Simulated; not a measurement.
# CuBiSeCl2: one run, from forces to fields

Aim: for CuBiSeCl2, a borrowed structure type, volume estimated, find gap or metal, charges, bonding, and the stress on the cell. The atoms and the cell stay fixed.

All numbers below are computed with an electronic-structure code (DFT, PBE, no spin polarisation, plane waves, PAW).

### 1 The structure

It takes space group Cmcm (No. 63, orthorhombic). Conventional cell: a = 3.972 Å, b = 12.796 Å, c = 8.604 Å, α = 90.00°, β = 90.00°, γ = 90.00°. Bi (site symmetry m2m) is surrounded by 2 Se at 2.65 Å and 2 Cl at 2.77 Å. Around Cl (site symmetry m) lie 1 Bi at 2.77 Å and 2 Cu at 2.79 Å. Cu (site symmetry 2/m) has 2 Se at 2.30 Å and 4 Cl at 2.79 Å as nearest neighbours. Around Se (site symmetry m2m) lie 2 Cu at 2.30 Å and 2 Bi at 2.65 Å.

Symmetry-reduced, conventional setting; the input below types the cell that was run:

```cif
data_structure
_symmetry_space_group_name_H-M 'Cmcm'
_symmetry_Int_Tables_number 63
_cell_length_a 3.9721
_cell_length_b 12.7960
_cell_length_c 8.6037
_cell_angle_alpha 90.000
_cell_angle_beta 90.000
_cell_angle_gamma 90.000
_cell_volume 437.30
loop_
_atom_site_label
_atom_site_type_symbol
_atom_site_symmetry_multiplicity
_atom_site_Wyckoff_symbol
_atom_site_fract_x
_atom_site_fract_y
_atom_site_fract_z
_atom_site_occupancy
Bi1 Bi 4 c 0.50000 0.79970 0.25000 1
Cl1 Cl 8 f 0.50000 0.85239 0.56175 1
Cu1 Cu 4 a 0.00000 0.00000 0.50000 1
Se1 Se 4 c 0.00000 0.93727 0.25000 1
```

It is a restart: the density comes from an earlier run on this cell.

### 2 The run

File input.yaml:

```yaml
crystal:
  lattice:
    - [3.972112, 0.0, 0.0]
    - [1.986056, -6.398012, 0.0]
    - [0.0, 0.0, -8.60374]
  atoms:
    - { symbol: Bi, position: [0.2997, 0.4006, 0.75] }
    - { symbol: Bi, position: [0.7003, 0.5994, 0.25] }
    - { symbol: Cl, position: [0.35239, 0.29522, 0.43825] }
    - { symbol: Cl, position: [0.64761, 0.70478, 0.93825] }
    - { symbol: Cl, position: [0.64761, 0.70478, 0.56175] }
    - { symbol: Cl, position: [0.35239, 0.29522, 0.06175] }
    - { symbol: Cu, position: [0.0, 0.0, 0.5] }
    - { symbol: Cu, position: [0.0, 0.0, 0.0] }
    - { symbol: Se, position: [0.93727, 0.12546, 0.75] }
    - { symbol: Se, position: [0.06273, 0.87454, 0.25] }
  symmetry: { tolerance: 0.0003 }
kpoints:
  mp_grid: { grid: [7, 7, 3], shift: [0, 0, 0] }
  band_path:
    path:
      - [0.0, 0.0, 0.0]
      - [0.0, -0.5, 0.0]
      - [0.45182043, -0.27408978, 0.0]
      - [0.54817957, 0.27408978, 0.0]
      - [0.0, 0.0, 0.0]
      - [0.0, 0.0, -0.5]
      - [0.54817957, 0.27408978, -0.5]
      - [0.45182043, -0.27408978, -0.5]
      - [0.0, -0.5, -0.5]
      - [0.0, -0.5, 0.0]
      - [0.0, 0.0, 0.0]
    npoints: 6
magnetization:
  spin_polarized: false
scf:
  occupations: { method: fermi_dirac }
  lower_state_search: "off"
  max_iter: 200
hamiltonian:
  pseudopotentials: { kind: paw }
  xc: pbe
basis:
  ecutwfc: 420
  fft_grid_basis: typed
output:
  forces: true
  stress: true
  eigenvalues: true
  bader: true
  populations: true
  elf: true
  write_potential: true
  volumetric_format: npy
  dos:
    e_range: [-12, 8]
    de: 0.05
    projected: { site_lists: { Bi: [Bi], Cl: [Cl], Cu: [Cu], Se: [Se] } }
checkpoint:
  read: saved_state
```

**Question.** What will these runs give? Wanted: largest force; pressure; gap; least direct gap; Bader charges.

The runs gave:

| quantity | value |
| --- | --- |
| largest force | 1.725 eV/Å on Bi |
| pressure | 7.1 GPa |
| formation energy (elements from separate runs) | -0.51 eV/atom |
| gap (mesh and path) | 0.71 eV, indirect |
| least direct gap | 0.71 eV |
| Bader charges | Bi +1.34, Cl -0.63, Cu +0.50, Se -0.57 e |

**Reading.** It is gapped: 0.71 eV, with the least direct gap at 0.71 eV; within 0.7 eV of the edges the states project mainly on Cu d (59 %), Cl p (16 %) and Se p (14 %) below and Bi p (60 %) and Se p (13 %) above. Spin-orbit coupling is left out, and with elements this heavy it can move the gap by tenths of an eV. Bi loses most charge (+1.34 e on average) and Cl gains most (-0.63 e). At 7.1 GPa the cell is compressed and would expand, and unequal principal stresses would change its shape. Set against separate runs on the elements (Bi A7 rhombohedral, Cl2 molecule, Cu fcc, Se trigonal (grey) selenium), it forms at -0.51 eV per atom, so it is bound against them, though other compounds may compete.

Cost: the run behind this (10 atoms in its input) took 1.7 min of wall time on one thread (processor not recorded). The program was a development build.
